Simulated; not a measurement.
# How far is PAW off for TiAs?

```
CELL_PARAMETERS angstrom
0.00000 2.88130 2.88130
2.88130 0.00000 2.88130
2.88130 2.88130 0.00000
ATOMIC_POSITIONS crystal
Ti 0.00000 0.00000 0.00000
As 0.25000 0.25000 0.25000
```

Atoms are numbered in the order listed.

Conventional cell: a = 5.763 Å, b = 5.763 Å, c = 5.763 Å, α = 90.00°, β = 90.00°, γ = 90.00°. Ti (atom 1) is surrounded by 4 As at 2.50 Å. As (atom 2) has 4 Ti at 2.50 Å as nearest neighbours.

The structure comes from a relaxation in the same program, started in the zincblende type, and has space group F-43m. Whether it is a known phase or the ground state wasn't checked.

Spin polarisation is left out, and whether a magnetic state lies lower isn't shown here.

Levels of theory: DFT, PBE, PAW with the program's default frozen-core files, scalar-relativistic; DFT, PBE, all-electron PAW with datasets made for the crystal, scalar-relativistic; DFT, PBE, all-electron LAPW, scalar-relativistic.

For PAW: a Γ-centred 12×12×12 k mesh, Fermi–Dirac smearing of 0.03 eV, cutoff 420 eV, no spin polarisation. The crystal-made all-electron datasets (AE datasets) take a cutoff of 320 eV at this cell. LAPW targets a basis error of 1 meV/atom. The runs share mesh, smearing and spin set-up. Plane-wave (PAW) pressures include the program's estimate of the Pulay term.

Stress and pressure are positive in compression.

Levels count from the Fermi level.

```json
{"quantity": "pressure (GPa)", "PAW": "-0.01", "AE datasets": "-0.01", "LAPW": "-0.01"}
{"quantity": "highest filled level at X (eV)", "PAW": "-0.573", "AE datasets": "-0.573", "LAPW": "-0.573"}
{"quantity": "lowest empty level at X (eV)", "PAW": "0.843", "AE datasets": "0.843", "LAPW": "0.843"}
{"quantity": "highest filled level at L (eV)", "PAW": "-2.254", "AE datasets": "-2.253", "LAPW": "-2.254"}
{"quantity": "lowest empty level at L (eV)", "PAW": "0.584", "AE datasets": "0.584", "LAPW": "0.584"}
```

PAW's pressure differs from the LAPW value by about 0.01 GPa or less.

Run times: 3 timed runs behind this (inputs of 2 atoms) took 27 to 35 s of wall time each, on one thread (processor not recorded). The program was a development build.
